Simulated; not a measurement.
**TiCl₂: settings compared**

The command:

```bash
dft run input.yaml --threads 1 --pin off --max-ram 2560MiB --backend cpu --events-out ev --progress --plain --runs-dir out
```

The input file (plane waves):

```yaml
crystal:
  lattice:
    - [6.06284529, 0.0, 0.0]
    - [0.0, 6.06284529, 0.0]
    - [0.0, 0.0, 3.98542152]
  atoms:
    - { symbol: Ti, position: [0.0, 0.0, 0.0], spin: 1.6 }
    - { symbol: Ti, position: [0.5, 0.5, 0.5], spin: 1.6 }
    - { symbol: Cl, position: [0.304, 0.304, 0.0] }
    - { symbol: Cl, position: [0.696, 0.696, 0.0] }
    - { symbol: Cl, position: [0.804, 0.196, 0.5] }
    - { symbol: Cl, position: [0.196, 0.804, 0.5] }
kpoints:
  mp_grid: { grid: [3, 3, 5], shift: [0, 0, 0] }
magnetization:
  spin_polarized: true
scf:
  occupations: { method: fermi_dirac }
hamiltonian:
  pseudopotentials: { kind: paw }
  xc: r2scan
basis:
  ecutwfc: 500
output:
  forces: true
  stress: true
  eigenvalues: true
relax:
  max_steps: 40
  cell: {}
```

Origin of the cell: a known structure type with other elements, at an estimated volume, so it need not be a known compound.

The smearing width isn't typed, so it takes its default of 0.1 eV.

Output of this run (shortened):

```
Pseudopotentials: kind: paw
Pseudopotential: Ti, paw, valence charge 12, recommended cutoff 500 eV (meta_gga), Ti.paw
Pseudopotential: Cl, paw, valence charge 7, recommended cutoff 500 eV (meta_gga), Cl.paw
Functional definition: r2SCAN
  exchange = r2scan_x(k0 = k0, k1 = k1, a1 = a1)
  correlation = r2scan_c
Crystal: 6 atoms, lattice volume = 146.496 Å³
Basis set: ecut = 500 eV, 3719 PW (Γ), exchange–correlation on 180×180×120 points (64 copies of the dense FFT grid, shifted against one another)
Bands: 34, of which v1, the nominal top of the filled ones, is band 26 counted from 1 (25 counted from 0)
Symmetry: 16 space group operations
Space group: P42/mnm (ITA 136), of the structure as read, at distance tolerance 5.3e-5 Å
[… 9 lines left out …]
Initial density: superposition of atomic densities (chi_scale 0.1, normalization cell, long waves kept (reshape's long-wave potential 0.00 eV rms))
Starting moments: Σ|m| = 3.2 μB on 2 of 6 sites
Functional: x = r2scan, c = r2scan; τ floored in thin density (d = 2e-4 eV/Å³)
SCF iter   1: F=—  HF=-9353.685199 eV  Δρ=5.92e-2  dr2=1.31e1  dr2_τ=9.29e-2  dr2_m=6.69e-1  M=3.998 μB ∫|m|=4.195 μB
SCF iter   2: F=—  HF=-9353.527572 eV  Δρ=2.49e-2  dr2=5.33e0  dr2_τ=2.06e-2  dr2_m=4.01e-2  M=4.000 μB ∫|m|=4.207 μB  κ⁻¹=1.0e0(r=1)
SCF iter   3: F=—  HF=-9353.087231 eV  Δρ=1.26e-2  dr2=8.70e-1  dr2_τ=3.78e-3  dr2_m=2.73e-2  M=4.000 μB ∫|m|=4.159 μB  κ⁻¹=9.3e-2(r=2)
SCF iter   4: F=—  HF=-9353.162095 eV  Δρ=9.43e-3  dr2=3.52e-1  dr2_τ=2.91e-3  dr2_m=3.60e-3  M=4.000 μB ∫|m|=4.148 μB  defer=1  κ⁻¹=9.2e-3(r=3)
SCF iter   5: F=—  HF=-9353.276389 eV  Δρ=4.65e-3  dr2=9.56e-2  dr2_τ=6.95e-4  dr2_m=3.07e-3  M=4.000 μB ∫|m|=4.154 μB  defer=1  κ⁻¹=2.2e-3(r=4)
[… 7 lines left out …]
SCF iter  13: F=—  HF=-9353.322971 eV  Δρ=4.01e-5  dr2=7.73e-6  dr2_τ=7.50e-8  dr2_m=2.24e-7  M=4.000 μB ∫|m|=4.133 μB  defer=1  κ⁻¹=8.0e-5(r=7)
SCF iter  14: F=—  HF=-9353.322979 eV  Δρ=1.41e-5  dr2=1.42e-6  dr2_τ=8.73e-9  dr2_m=3.07e-8  M=4.000 μB ∫|m|=4.133 μB  defer=1  κ⁻¹=1.4e-5(r=8)
SCF iter  15: F=—  HF=-9353.322980 eV  Δρ=1.08e-5  dr2=5.78e-7  dr2_τ=6.37e-9  dr2_m=3.57e-9  M=4.000 μB ∫|m|=4.133 μB  defer=1  κ⁻¹=7.1e-6(r=8)
SCF iter  16: F=—  HF=-9353.322981 eV  Δρ=3.23e-6  dr2=3.09e-8  dr2_τ=5.89e-10  dr2_m=2.89e-9  M=4.000 μB ∫|m|=4.133 μB  defer=1  κ⁻¹=5.8e-6(r=8)
SCF iter  17: F=-9353.322981 eV  HF=-9353.322981 eV  Δρ=2.39e-6  dr2=1.01e-8  dr2_τ=3.09e-10  dr2_m=5.63e-10  M=4.000 μB ∫|m|=4.133 μB
relax step   1: F+E_penalty+E_count = -9353.322981 eV  Δ(F+E_penalty+E_count) = +0.000e0 eV  max|allowed force component| = 2.880e-3 eV/Å  Δτ_max = 0.0000 Å  P = -3.593 GPa  Ω = 146.496 Å³  ( […]
relax step   2: F+E_penalty+E_count = -9353.472500 eV  Δ(F+E_penalty+E_count) = -1.495e-1 eV  max|allowed force component| = 4.440e-2 eV/Å  Δτ_max = 0.0066 Å  P = -0.177 GPa  Ω = 134.981 Å³ […]
relax step   3: F+E_penalty+E_count = -9353.474307 eV  Δ(F+E_penalty+E_count) = -1.806e-3 eV  max|allowed force component| = 7.924e-3 eV/Å  Δτ_max = 0.0088 Å  P = +0.065 GPa  Ω = 134.180 Å³ […]
relax step   4: F+E_penalty+E_count = -9353.474483 eV  Δ(F+E_penalty+E_count) = -1.761e-4 eV  max|allowed force component| = 8.457e-4 eV/Å  Δτ_max = 0.0026 Å  P = +0.020 GPa  Ω = 134.294 Å³ […]
relax step   5: F+E_penalty+E_count = -9353.471906 eV  Δ(F+E_penalty+E_count) = +2.577e-3 eV  max|allowed force component| = 7.786e-4 eV/Å  Δτ_max = 0.0000 Å  P = +0.007 GPa  Ω = 134.294 Å³  stress off target by 3.89e-2 GPa […]
SCF 5 converged in 10 iterations: F = -9353.471906 eV  dr2 = 4.48e-12
basis re-selected at this cell: Δ(F+E_penalty+E_count) = +2.577e-3 eV, ΔP = -0.013 GPa vs the last step (what re-selecting the basis moved, of the pressure what is left beyond the Pulay corre […]
an SCF from antiferromagnetic starting moments (-1.72, 1.72, 0.00, 0.00, 0.00, 0.00 Bohr magnetons, atom by atom) was not made, so that it is not known whether that order lies lower: the deck […]
SCF converged after 10 iterations
Stability not checked: this state was not tested for a lower state beside it, because the mixer in use, unlike msr1, does not test its closes by its own steps (another_mixer; see scf.mixing.algorithm and scf.lower_state_search)
Magnetization: 4.0000 μB (28.0000 up, 24.0000 down)
Absolute magnetization: 4.1273 μB (∫|ρ↑−ρ↓|, with the PAW one-centre terms)
Spin contamination: 0.0116 ħ² per cell (⟨S²⟩ above its minimum at these occupations)
Per-site moments (μB) at R_I (Å): [(1.540269, 1.035508), (1.540269, 1.035508), (0.004582, 1.035508), (0.004582, 1.035508), (0.004582, 1.035508), (0.004582, 1.035508)]
Free energy (F): -9353.471906 eV
Harris-Foulkes:  -9353.471906 eV  (|F-HF|=1.27e-11)
Internal energy: -9353.452921 eV  (E = F + TS)
E sigma→0 (E₀):  -9353.462413 eV
Entropy (-TS):   -0.018984 eV (-3.164 meV/atom)
Fermi energy:    7.441704 eV
--- Per-component energies (eV) ---
  E_band       = -551.959038
  E_kinetic    = 1190.742948
  E_local      = -3412.365982  (includes V_loc(G=0)·N_el)
  E_nonlocal   = 139.788261
  E_hartree    = 1318.506461
  E_xc         = -602.355972
  E_vxc        = -803.193870  (∫ρ·V_xc dr)
  E_paw        = -4786.037249  (= ΣΔE_a)
  E_vpaw       = -349.920404  (= ΣTr[D̂ρ^β])
  E_aug_tail   = 0.000343  (compensation charges beyond the density's cutoff)
  E_vtau       = 45.976757  (kinetic-family band-sum trace: ∫τ·v_τ [+ j·A + Jᵃ·Aᵃ] dr)
  E_ewald      = -3200.679189
  E_core_change = -1.052541  (= ΣΔE_core)
  E_smearing   = -0.018984  (= −TS)
  Σ components = -9353.471906   (vs F -9353.471906, Δ=0.00e0)
--- Forces (eV/Å), atoms counted from 1 ---
  atom   1  Ti    -0.000000    -0.000000    -0.000000
  atom   2  Ti    -0.000000    -0.000000    -0.000000
  atom   3  Cl    -0.000779    -0.000779     0.000000
  atom   4  Cl     0.000779     0.000779    -0.000000
  atom   5  Cl    -0.000779     0.000779    -0.000000
  atom   6  Cl     0.000779    -0.000779     0.000000
  max |Σ_I F_I| component: 3.47e-18 eV/Å
--- Stress (GPa, compression-positive) ---
       -0.009205       0.000000       0.000000
        0.000000      -0.009205       0.000000
        0.000000       0.000000       0.038933
  P = ⅓ Tr σ = 0.0068 GPa (0.068 kbar)
--- Relaxed structure (4 steps of the walk, 4 accepted, 1 SCFs on fresh bases) ---
  F+E_penalty+E_count = -9353.471906 eV   max|allowed force component| = 7.786e-4 eV/Å   (the final SCF, on the basis selected at the relaxed cell)
  cell:  # Å, volume = 134.2945 Å³
    - [5.867712, 0.0, 0.0]
    - [0.0, 5.867712, 0.0]
    - [0.0, 0.0, 3.900502]
  atoms:
    - { symbol: Ti, position: [0.0, 0.0, 0.0] }
    - { symbol: Ti, position: [0.500000, 0.500000, 0.5] }
    - { symbol: Cl, position: [0.302514, 0.302514, 0.0] }
    - { symbol: Cl, position: [0.697486, 0.697486, 0.0] }
    - { symbol: Cl, position: [0.802514, 0.197486, 0.5] }
    - { symbol: Cl, position: [0.197486, 0.802514, 0.5] }
```

The same input was run again with these changes:

1. `scf.initial_density.chi_scale` default → 0.1
2. `scf.mixing.algorithm` default → broyden; `scf.mixing.beta` default → 0.05; `scf.occupations.method` fermi_dirac → tetrahedron; `scf.convergence.dr2_threshold` default → 0.0001
3. `basis.ecutwfc` 500 → "500 eV"; `kpoints.mp_grid.shift` [0, 0, 0] → [0.5, 0.5, 0.5]; `kpoints.mp_grid.grid` [3, 3, 5] → [4, 4, 8]
4. `basis.ecutwfc` 500 → "120 eV"; `scf.max_iter` default → 75

```
 run                       end  SCF iterations  volume (Å³/atom)  max force component (eV/Å)  moment (μB)  ΔE(σ→0) (meV/atom)
base                 converged              52             22.38                       0.001         4.00                   0
   1                 converged              52             22.38                       0.001         4.00                0.00
   2                 converged              45             22.39                       0.001         4.00               -0.98
   3                 converged              52             22.38                       0.001         4.00               -0.14
   4  relaxation steps ran out             414                 –                           –            –                   –
```

Energies are compared only where functional, datasets, charge and starting cell are the same.

Caveats of the base run: one start, so the magnetic state may not be the lowest; the k mesh is coarse if the cell is a metal; the relaxation held the start's symmetry, so the end may be a saddle point.

Run 2: forces and stress under tetrahedra may miss the slope of the energy; the SCF threshold is loose for forces.

The base run ran for 150 s of wall time on 1 CPU thread(s) of a shared host, from the program's own first density.
